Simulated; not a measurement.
The calculation used DFT PBE, scalar-relativistic, plane waves, PAW. Cutoff 420 eV, Γ-centred meshes of about 0.25 Å⁻¹ or finer for metals and 0.3 Å⁻¹ for insulators (2π included), Gaussian smearing. No spin polarisation.

Relaxed structures of Hf2S, with energies over the first row. Coordination counts S atoms around Hf (those within 1.25 times the shortest such distance or 1.15 times the sum of covalent radii, 1.27 where that leaves under three; the shortest distance is added where it exceeds 1.18 times the sum of covalent radii; a slash parts the counts of unlike sites).

```tsv
#	form	sites	V (Å³/atom)	coordination	ΔE (meV/atom)
1	P6_3/mmc	Hf 4f; S 2b	19.6	Hf 3	0
2	anti-cadmium iodide type, P-3m1	Hf 2d; S 1a	19.5	Hf 3	28
3	anti-3R molybdenite type, R3m	Hf 3a, 3a; S 3a	19.4	Hf 3	49
4	P-6m2	Hf 1e, 2g, 1b; S 2i	19.3	Hf 2 from 4.3 Å/3/6	83
5	Pnma	Hf 4c, 4c; S 4c	18.1	Hf 4	125
```

A further structure, relaxed alike:

Space group I4_1/amd:1 (No. 141). a = 5.227 Å, b = 5.227 Å, c = 8.499 Å, α = 90.00°, β = 90.00°, γ = 90.00°
| atom | site | symmetry | x | y | z |
| --- | --- | --- | --- | --- | --- |
| Hf | 8e | 2mm. | 0.5000 | 0.0000 | 0.4500 |
| S | 4a | -4m2 | 0.0000 | 0.0000 | 0.0000 |

Question: Where does it fall in the ranking, and at what energy?

Answer: It is the highest, 140 meV/atom above row 1, with space group I4_1/amd (No. 141) and 19.4 Å³/atom. Counting S atoms around Hf, this cell and row 1 both have Hf 3. Hf has 3 S at 2.55–2.65 Å, 2 Hf at 2.91 Å, 5 Hf at 3.37–3.40 Å and 6 Hf at 3.79–3.96 Å; S is surrounded by 6 Hf at 2.55–2.65 Å.

For metals, differences of a few meV/atom aren't resolved. These runs have no spin–orbit coupling, which can matter for Hf. With atoms moved at random, row 1 came back. Row 2, row 3, row 4, row 5 and the further cell had no clear such test and can be saddle points.

Wall time of the runs, where recorded: PBE cell relaxation (6 runs, 3 to 12 atoms), 64 s to 14 min each on one thread; PBE phonon run, 25 min on 3 threads. They ran on Arm Neoverse V1. Launch command of the longest: `dft run input.yaml --threads 3 --pin off --max-ram 7680MiB --backend cpu --events-out ev --progress --plain --runs-dir out`. Each time covers all that its run computed. The hosts were shared with other jobs. The program was a development build.
